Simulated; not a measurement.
Theory: DFT PBE, scalar-relativistic, plane waves, PAW. All cells share a 420 eV cutoff and Γ-centred k meshes spaced about 0.3 Å⁻¹ or finer (0.25 for metals, 2π included). No spin polarisation.

Temperature and zero-point effects are left out.

Two forms of BaZr2O5 were relaxed alike.

A.

```cif
data_structure
_symmetry_space_group_name_H-M 'Cmmm'
_symmetry_Int_Tables_number 65
_cell_length_a 4.2177
_cell_length_b 13.4575
_cell_length_c 4.1271
_cell_angle_alpha 90.000
_cell_angle_beta 90.000
_cell_angle_gamma 90.000
_cell_volume 234.26
loop_
_atom_site_label
_atom_site_type_symbol
_atom_site_symmetry_multiplicity
_atom_site_Wyckoff_symbol
_atom_site_fract_x
_atom_site_fract_y
_atom_site_fract_z
_atom_site_occupancy
Ba1 Ba 2 c 0.50000 0.00000 0.50000 1
Zr1 Zr 4 i 0.50000 0.34289 0.00000 1
O1 O 2 a 0.00000 0.00000 0.00000 1
O2 O 4 j 0.50000 0.36180 0.50000 1
O3 O 4 i 0.00000 0.32112 0.00000 1
```

B.

```cif
data_structure
_symmetry_space_group_name_H-M 'I4_1/amd:1'
_symmetry_Int_Tables_number 141
_cell_length_a 4.1596
_cell_length_b 4.1596
_cell_length_c 27.1272
_cell_angle_alpha 90.000
_cell_angle_beta 90.000
_cell_angle_gamma 90.000
_cell_volume 469.35
loop_
_atom_site_label
_atom_site_type_symbol
_atom_site_symmetry_multiplicity
_atom_site_Wyckoff_symbol
_atom_site_fract_x
_atom_site_fract_y
_atom_site_fract_z
_atom_site_occupancy
Ba1 Ba 4 b 0.50000 0.00000 0.25000 1
Zr1 Zr 8 e 0.50000 0.50000 0.42202 1
O1 O 4 a 0.00000 0.00000 0.00000 1
O2 O 8 e 0.50000 0.00000 0.06726 1
O3 O 8 e 0.00000 0.50000 0.40920 1
```

Question: Which would you expect to be lower, and how large is the difference?

Answer: B is lower, by 15 meV/atom. A has space group Cmmm (No. 65), 14.6 Å³/atom and a gap of 2.80 eV on its mesh; B has space group I4_1/amd (No. 141), 14.7 Å³/atom and a gap of 3.13 eV. Counting O atoms around Ba and Zr (those within 1.25 times the shortest such distance or 1.15 times the sum of covalent radii, 1.27 where that leaves under three; a plus sign parts nearer from farther groups), A has Ba 12, Zr 6 and B has Ba 8+4, Zr 6. In A, Ba has 8 O at 2.81–2.95 Å, 4 O at 3.17 Å and 8 Zr at 3.63 Å; Zr has 6 O at 2.08–2.21 Å, 2 Zr at 3.27 Å and 4 Ba at 3.63 Å; O on a site of symmetry mmm has 2 Zr at 2.11 Å, 4 O at 2.78 Å and 4 Ba at 2.95 Å; 2 more sites not described. In B, around Ba lie 4 O at 2.77 Å, 4 O at 2.94 Å, 4 O at 3.22 Å and 8 Zr at 3.62 Å; around Zr lie 6 O at 2.10–2.20 Å, 2 Zr at 3.29 Å and 4 Ba at 3.62 Å; around O on a site of symmetry -4m2 lie 2 Zr at 2.12 Å, 4 O at 2.77 Å and 4 Ba at 2.94 Å; 2 more sites not described. Both come from trial cells of a structure search.

Kohn–Sham gaps at this level usually fall short of measured ones. With atoms moved at random, A came back. B had no clear such test and can be a saddle point.

Timing: of two of the runs behind this (PBE cell relaxation; inputs of 8 to 16 atoms), the shorter needed 1.7 min of wall time and the longer 6.7 min, on one thread of Arm Neoverse V2. Launch command: `dft run input.yaml --threads 1 --pin off --max-ram 2560MiB --backend cpu --events-out ev --progress --plain --runs-dir out`. The hosts were shared, so the times are rough. The program was a development build.
